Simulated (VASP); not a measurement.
A run of VASP 6.6.1 is set up as follows.

The input INCAR:

```
PREC     = Accurate       # precision mode
ENCUT    = 520            # plane-wave cutoff, eV
EDIFF    = 1E-7           # SCF threshold, eV
ISMEAR   = 1              # smearing method
SIGMA    = 0.1            # smearing width, eV
LREAL    = F              # projectors in reciprocal space
LASPH    = T              # aspherical terms in the spheres
NELM     = 120            # most SCF steps
ALGO     = Normal         # electronic algorithm
ISIF     = 3              # what is computed and relaxed
LWAVE    = F              # write WAVECAR
LCHARG   = F              # write CHGCAR
GGA      = PE             # functional
IBRION   = 2              # ionic algorithm
NSW      = 90             # ionic steps
EDIFFG   = -0.01          # ionic threshold
LATTICE_CONSTRAINTS= .FALSE. .FALSE. .TRUE.
KPAR     = 4
```

File KPOINTS:

```
regular mesh
0
Gamma
  20 20 3
```

The input POSCAR:

```
Zn
1.0
    2.6859310000      0.0000000000      0.0000000000
   -1.3429655000      2.3260845200      0.0000000000
    0.0000000000      0.0000000000     29.5247377300
Zn
12
Direct
    0.0000000000      0.0000000000      0.0000000000
    0.3333330000      0.6666670000      0.0833333300
    0.0000000000      0.0000000000      0.1666666700
    0.3333330000      0.6666670000      0.2500000000
    0.0000000000      0.0000000000      0.3333333300
    0.3333330000      0.6666670000      0.4166666700
    0.6666670000      0.3333330000      0.5000000000
    0.3333330000      0.6666670000      0.5833333300
    0.6666670000      0.3333330000      0.6666666700
    0.3333330000      0.6666670000      0.7500000000
    0.6666670000      0.3333330000      0.8333333300
    0.3333330000      0.6666670000      0.9166666700
```

Potentials or basis: VASP PAW PBE potentials, release 64 (Zn).

Command:

```console
$ cat potpaw_PBE.64/Zn/POTCAR > POTCAR
$ mpirun -np 4 vasp_std > vasp.out
```

(1) Estimate the space group after relaxing (to 0.05 Å).

(2) What does it give for the band gap on the k mesh?

## Answers

(1) P6_3/mmc (No. 194).

(2) none (metal or under the smearing width).

Timing: the PBE cell relaxation behind this (12 atoms in its input) took 25 min (wall time) on 4 MPI ranks of Intel Xeon 6975P-C (Granite Rapids). The host was shared, so the time is rough.
